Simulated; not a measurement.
Here is an unrelaxed guess for GePd.

```
Ge Pd
1.0
     3.31344    0.00000    0.00000
     0.00000    3.31344    0.00000
     0.00000    0.00000    6.08672
Ge Pd
2 2
Direct
  0.00000 0.50000 0.86450
  0.50000 0.00000 0.13550
  0.00000 0.50000 0.36034
  0.50000 0.00000 0.63966
```

Method: DFT PBE, scalar-relativistic, plane waves, PAW. Cutoff 420 eV; k points 6×6×4 on the computed 4-atom cell (Γ-centred); Gaussian smearing, width 0.10 eV; no spin polarisation.

Formation energies are uncorrected and refer to the elements' standard structures at the same level.

**Question.** Estimate its pressure, forces and energy as it stands.

**Answer.** The pressure is -4.7 GPa (the mean over three directions, positive in compression), the largest force is 1.10 eV/Å, and the energy is −0.21 eV/atom against the elements. The shortest distance is 2.71 Å.

**Question.** Is it a good guess?

**Answer.** A fair one: relaxing gains about 0.20 eV/atom (the start's value is from the coarse mesh, so the gain is rough) in 16 ionic steps and ends at −0.41 eV/atom on the finer mesh. The symmetry stays P4/nmm (No. 129). The volume per atom shrinks by 3.5 %, from 16.7 to 16.1 Å³. The shortest distance goes from 2.71 Å (Ge–Pd) to 2.58 Å (Ge–Pd). The ratio c/a of the conventional cell changes by a factor of 0.81. Conventional cell: a = 3.515 Å, c = 5.221 Å. Ge is surrounded by 6 Pd at 2.58–2.65 Å and 4 Ge at 3.03 Å; Pd has 6 Ge at 2.58–2.65 Å and 4 Pd at 3.00 Å.

The last run used a 14×14×10 mesh (in the run's order of axes) for its 4-atom cell and Gaussian smearing of 0.10 eV. The relaxation can't lower the symmetry of the start, and the grade says only how near the guess is to its own end. A later test with randomly moved atoms came back to the same energy, though modes that don't fit the test's cell weren't probed.

Wall times with 4 atoms in the input, where recorded: PBE single point (2 runs), 2.9 to 10 s each; PBE cell relaxation (2 runs), 37 s to 2 min each. They ran on one thread of Intel Xeon at 2.6 GHz (Ice Lake). Launch command: `dft run input.yaml --threads 1 --pin off --max-ram 2560MiB --backend cpu --events-out ev --progress --plain --runs-dir out`. Each time covers all that its run computed. The hosts were shared, and the program was a development build.
